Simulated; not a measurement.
Method: DFT PBE, scalar-relativistic, plane waves, PAW. Settings: cutoff 420 eV, Γ-centred meshes spaced at most about 0.3 Å⁻¹, and about 0.25 Å⁻¹ or finer for metals (2π included), Gaussian smearing. No spin polarisation.

Each guess is relaxed in cell and atoms at zero pressure, on a coarse mesh first where it starts far from rest and then on a converged one. The steps can't lower the symmetry of the start, but it can rise. Energies are static (0 K, no zero-point motion).

Two unrelaxed guesses for LaHg₂H₂:

Guess 1.

Space group P4/mmm (No. 123). a = 3.858 Å, b = 3.858 Å, c = 6.689 Å, α = 90.00°, β = 90.00°, γ = 90.00°
```json
{"atom": "La", "site": "1d", "symmetry": "4/mmm", "x": "0.5000", "y": "0.5000", "z": "0.5000"}
{"atom": "Hg", "site": "1b", "symmetry": "4/mmm", "x": "0.0000", "y": "0.0000", "z": "0.5000"}
{"atom": "Hg", "site": "1c", "symmetry": "4/mmm", "x": "0.5000", "y": "0.5000", "z": "0.0000"}
{"atom": "H", "site": "2e", "symmetry": "mmm.", "x": "0.0000", "y": "0.5000", "z": "0.5000"}
```

Guess 2.

Space group I4/mmm (No. 139). a = 4.450 Å, b = 4.450 Å, c = 10.302 Å, α = 90.00°, β = 90.00°, γ = 90.00°
```tsv
atom	site	symmetry	x	y	z
La	2a	4/mmm	0.0000	0.0000	0.0000
Hg	4d	-4m2	0.5000	0.0000	0.2500
H	4e	4mm	0.5000	0.5000	0.1374
```

Question: Where do they end, and which end is lower?

Answer: Guess 2 ends lower, by 98 meV/atom. Guess 1: P4/mmm at 19.9 Å³/atom → P4/mmm at 28.3 Å³/atom; Guess 2: I4/mmm at 20.4 Å³/atom → I4/mmm at 19.4 Å³/atom. Counting H atoms around Hg and La (those within 1.25 times the shortest such distance or 1.15 times the sum of covalent radii; a plus sign parts nearer from farther groups; the shortest distance is added where it is long for a bond; a slash parts the counts of unlike sites), the end of guess 1 has La 4, Hg 4/8 from 4.0 Å and the end of guess 2 has La 8, Hg 4+4 from 3.1 Å. The end of guess 2 holds H–H pairs (shortest 0.80 Å); in the end of guess 1 the shortest H–H distance is 3.30 Å. End of guess 1. Conventional cell: a = 4.660 Å, c = 6.516 Å. La is surrounded by 4 H at 2.33 Å and 6 Hg at 3.26–3.30 Å; around Hg on its first site lie 4 H at 2.33 Å and 4 La at 3.30 Å; around H lie 2 Hg at 2.33 Å and 2 La at 2.33 Å; 1 more site not described. End of guess 2. Conventional cell: a = 4.249 Å, c = 10.761 Å. La has 8 H at 3.03 Å and 8 Hg at 3.43 Å; Hg has 4 Hg at 3.00 Å, 4 H at 3.12 Å, 4 La at 3.43 Å and 4 H at 3.75 Å; around H lie 1 H at 0.80 Å, 4 La at 3.03 Å, 4 Hg at 3.12 Å and 4 Hg at 3.75 Å.

Ends held by symmetry can be saddle points. Spin–orbit coupling, which can matter for Hg, is left out. With hydrogen, zero-point motion can shift such differences by 10 meV/atom or more.
